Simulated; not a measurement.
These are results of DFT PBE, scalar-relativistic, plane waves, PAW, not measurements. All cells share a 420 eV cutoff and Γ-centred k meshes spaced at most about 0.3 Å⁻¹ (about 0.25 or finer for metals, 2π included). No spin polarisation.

Formation energies are uncorrected and refer to the elements' standard structures at the same level.

All energies are static (0 K, no zero-point motion). Larger cells and other orderings weren't all tried, so the list isn't exhaustive.

A search for ZrTi2Si2 gave 5 distinct relaxed structures. Coordination counts Si atoms around Ti and Zr (those within 1.25 times the shortest such distance or 1.15 times the sum of covalent radii; the shortest distance is added where it is long for a bond). Cells relaxed within their symmetry can be saddle points.

Question: What is the best candidate for ZrTi2Si2?

Answer: The one with space group P-3m1 (No. 164), reached from: Ti2SN2 type (P-3m1). It has a = 3.931 Å, c = 6.938 Å, 18.6 Å³/atom, no gap on the mesh. Around Zr lie 6 Si at 2.74 Å and 6 Ti at 3.43 Å; around Ti lie 3 Si at 2.50 Å, 1 Si at 2.83 Å, 3 Ti at 2.89 Å and 3 Zr at 3.43 Å; Si is surrounded by 3 Ti at 2.50 Å, 3 Zr at 2.74 Å and 1 Ti at 2.83 Å. Its energy over the elements is −0.44 eV/atom. Whether it is stable depends on the other phases of the system, which aren't compared here. An observed structure of this formula, if there is one, may be missing.

```cif
data_structure
_symmetry_space_group_name_H-M 'P-3m1'
_symmetry_Int_Tables_number 164
_cell_length_a 3.9307
_cell_length_b 3.9307
_cell_length_c 6.9377
_cell_angle_alpha 90.000
_cell_angle_beta 90.000
_cell_angle_gamma 120.000
_cell_volume 92.83
loop_
_atom_site_label
_atom_site_type_symbol
_atom_site_symmetry_multiplicity
_atom_site_Wyckoff_symbol
_atom_site_fract_x
_atom_site_fract_y
_atom_site_fract_z
_atom_site_occupancy
Zr1 Zr 1 a 0.00000 0.00000 0.00000 1
Ti1 Ti 2 d 0.66667 0.33333 0.62922 1
Si1 Si 2 d 0.66667 0.33333 0.22111 1
```

Question: How much higher is the P6/mmm structure with 20.7 Å³/atom and coordination Zr 12 from 4.8 Å, Ti 6 (reached from: random cell)?

Answer: 0.84 eV/atom. It has no gap on its mesh. It holds Si–Si nets (shortest 2.16 Å).

Question: How much higher is the P4/mmm structure with 17.5 Å³/atom and coordination Zr 8 from 3.5 Å, Ti 4 (reached from: BaP2Pd2 type (P4/mmm))?

Answer: 244 meV/atom. It has no gap on its mesh.
